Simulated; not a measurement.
## Relaxing nickel (omega (AlB2-type))

Method: DFT, LDA (PW92), plane waves (420 eV) with PAW, scalar-relativistic. (PAW data from PBE, frozen cores regenerated.)

k-point mesh 9×9×13, Fermi-Dirac smearing 0.1 eV, no spin polarisation. Cell and atoms relax.

Starting structure:

```
Ni
1.0
     3.95407    0.00000    0.00000
    -1.97704    3.42433    0.00000
     0.00000    0.00000    2.42385
Ni
3
Cartesian
  0.0000 0.0000 0.0000
  0.0000 2.2829 1.2119
  1.9770 1.1414 1.2119
```

**Question.** The pressure at the start is -14.5 GPa. By how much does the volume change?

**Answer.** From 10.94 to 10.19 Å³ per atom, -6.8 %. The final cell has a = 3.888 Å, c = 2.336 Å (c/a = 0.601).

**Question.** How much energy does the relaxation gain?

**Answer.** 38.8 meV per atom.

Path of the relaxation (the plane waves are chosen anew near the end, which can shift the energy a little):

```json
{"step": "0", "E − E(final) (meV/atom)": "38.82", "V (Å³/atom)": "10.940", "P (GPa)": "-14.46", "max force (eV/Å)": "0.000"}
{"step": "1", "E − E(final) (meV/atom)": "8.74", "V (Å³/atom)": "10.531", "P (GPa)": "-7.32", "max force (eV/Å)": "0.000"}
{"step": "2", "E − E(final) (meV/atom)": "-0.20", "V (Å³/atom)": "10.133", "P (GPa)": "1.45", "max force (eV/Å)": "0.000"}
{"step": "3", "E − E(final) (meV/atom)": "-0.46", "V (Å³/atom)": "10.197", "P (GPa)": "-0.11", "max force (eV/Å)": "0.000"}
{"step": "4", "E − E(final) (meV/atom)": "-0.46", "V (Å³/atom)": "10.193", "P (GPa)": "-0.01", "max force (eV/Å)": "0.000"}
{"step": "5", "E − E(final) (meV/atom)": "0.00", "V (Å³/atom)": "10.193", "P (GPa)": "-0.02", "max force (eV/Å)": "0.000"}
```

Spin polarisation is off here; a magnetic state may lie lower.

The run behind this (3 atoms in its input) took 15 s (wall time) on 2 threads of Intel Xeon Platinum 8488C (Sapphire Rapids). The host was shared, so the time is rough. The program was a development build.
